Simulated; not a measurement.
Level of theory: DFT PBE, scalar-relativistic, plane waves, PAW, and for the lanthanide a 4f-in-core norm-conserving potential. All cells share a 660 eV cutoff and Γ-centred k meshes spaced about 0.3 Å⁻¹ or finer (0.25 for metals, 2π included). No spin polarisation.

All energies are static (0 K, no zero-point motion).

Compare these two cells of PrPb5, each relaxed at this level.

A.

```cif
data_structure
_symmetry_space_group_name_H-M 'P6/mmm'
_symmetry_Int_Tables_number 191
_cell_length_a 6.4176
_cell_length_b 6.4176
_cell_length_c 5.8001
_cell_angle_alpha 90.000
_cell_angle_beta 90.000
_cell_angle_gamma 120.000
_cell_volume 206.88
loop_
_atom_site_label
_atom_site_type_symbol
_atom_site_symmetry_multiplicity
_atom_site_Wyckoff_symbol
_atom_site_fract_x
_atom_site_fract_y
_atom_site_fract_z
_atom_site_occupancy
Pr1 Pr 1 a 0.00000 0.00000 0.00000 1
Pb1 Pb 2 c 0.33333 0.66667 0.00000 1
Pb2 Pb 3 g 0.50000 0.00000 0.50000 1
```

B.

```cif
data_structure
_symmetry_space_group_name_H-M 'R-3m:H'
_symmetry_Int_Tables_number 166
_cell_length_a 6.6407
_cell_length_b 6.6407
_cell_length_c 18.0704
_cell_angle_alpha 90.000
_cell_angle_beta 90.000
_cell_angle_gamma 120.000
_cell_volume 690.12
loop_
_atom_site_label
_atom_site_type_symbol
_atom_site_symmetry_multiplicity
_atom_site_Wyckoff_symbol
_atom_site_fract_x
_atom_site_fract_y
_atom_site_fract_z
_atom_site_occupancy
Pr1 Pr 3 b 0.66667 0.33333 0.83333 1
Pb1 Pb 9 d 0.16667 0.33333 0.83333 1
Pb2 Pb 6 c 0.33333 0.66667 0.98348 1
```

Task: Which form is favoured at zero pressure, and by what margin per atom?

Result: A is lower, by 42 meV/atom. A has the CaCu5 type, space group P6/mmm (No. 191), 34.5 Å³/atom and no gap on its mesh; B has space group R-3m (No. 166), 38.3 Å³/atom and no gap. Counting all near atoms (those within 1.25 times the shortest distance at each site; a plus sign parts nearer from farther groups; a slash parts the counts of unlike sites), A has Pr 6+12, Pb 8/12 and B has Pr 8, Pb 4+3/8. The denser one is the lower, and pressure would at first widen the difference. In A, Pr is surrounded by 6 Pb at 3.71 Å and 12 Pb at 4.33 Å; Pb on a site of symmetry -6m2 is surrounded by 6 Pb at 3.44 Å, 3 Pr at 3.71 Å and 3 Pb at 3.71 Å; Pb on a site of symmetry mmm has 4 Pb at 3.21 Å and 4 Pb at 3.44 Å. In B, around Pr lie 8 Pb at 3.31–3.32 Å; around Pb on a site of symmetry 2/m lie 2 Pr at 3.32 Å and 6 Pb at 3.32 Å; around Pb on a site of symmetry 3m lie 1 Pr at 3.31 Å, 3 Pb at 3.32 Å and 3 Pb at 3.88 Å. Both come from trial cells of a structure search, whose lowest cell (P6/mmm, 31.5 Å³/atom) lies 188 meV/atom below the lower of the two.

Spin–orbit coupling, which can matter for Pb, is left out. Cells relaxed within their symmetry can be saddle points. Some structure types and database cells were kept out of the candidates from the start, so a known form may be missing.

The lanthanide is trivalent by construction, without f bands, f moments or other valences.

Cost: 3 of the runs behind this (PBE cell relaxation; inputs of 6 atoms) took 71 s to 2.1 min of wall time each, on one thread of Intel Xeon Platinum 8488C (Sapphire Rapids). Launch command: `dft run input.yaml --threads 1 --pin off --max-ram 2816MiB --backend cpu --events-out ev --progress --plain --runs-dir out`. The hosts were shared with other jobs. The program was a development build.
